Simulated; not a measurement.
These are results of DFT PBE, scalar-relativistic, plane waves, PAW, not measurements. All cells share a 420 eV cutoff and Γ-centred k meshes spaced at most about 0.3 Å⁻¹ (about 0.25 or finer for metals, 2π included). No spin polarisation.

Temperature and zero-point effects are left out.

Two relaxed structures of Si₂F:

1.

Space group P6/mmm (No. 191). a = 4.155 Å, b = 4.155 Å, c = 2.790 Å, α = 90.00°, β = 90.00°, γ = 120.00°
| atom | site | symmetry | x | y | z |
| --- | --- | --- | --- | --- | --- |
| Si | 2d | -6m2 | 0.3333 | 0.6667 | 0.5000 |
| F | 1a | 6/mmm | 0.0000 | 0.0000 | 0.0000 |

2.

Space group P6_3/mmc (No. 194). a = 3.902 Å, b = 3.902 Å, c = 6.839 Å, α = 90.00°, β = 90.00°, γ = 120.00°
```csv
atom,site,symmetry,x,y,z
Si,4f,3m.,0.3333,0.6667,0.4189
F,2b,-6m2,0.0000,0.0000,0.2500
```

Question: Which is lower in energy, and by how much?

Answer: Cell 2 is lower, by 74 meV/atom. Cell 1 has space group P6/mmm (No. 191), 13.9 Å³/atom and no gap on its mesh; cell 2 has space group P6_3/mmc (No. 194), 15.0 Å³/atom and no gap. Counting F atoms around Si (those within 1.25 times the shortest such distance or 1.15 times the sum of covalent radii; the shortest distance is added where it is long for a bond), cell 1 has Si 6 from 2.8 Å and cell 2 has Si 3 from 2.5 Å. Cell 1 holds Si–Si nets (shortest 2.40 Å); cell 2 holds Si–Si bonds in all directions (shortest 2.31 Å). The lower one is the more open, so pressure narrows the difference. In cell 1, Si is surrounded by 3 Si at 2.40 Å, 6 F at 2.78 Å and 2 Si at 2.79 Å; F is surrounded by 12 Si at 2.78 Å and 2 F at 2.79 Å (long contacts). In cell 2, Si has 1 Si at 2.31 Å, 3 Si at 2.51 Å and 3 F at 2.53 Å; F has 6 Si at 2.53 Å (long contacts). Both come from invented guesses.

In P6/mmm an odd number of electrons in the primitive cell allows no gap without spin; a larger cell or a magnetic state could open one. Cells relaxed within their symmetry can be saddle points.
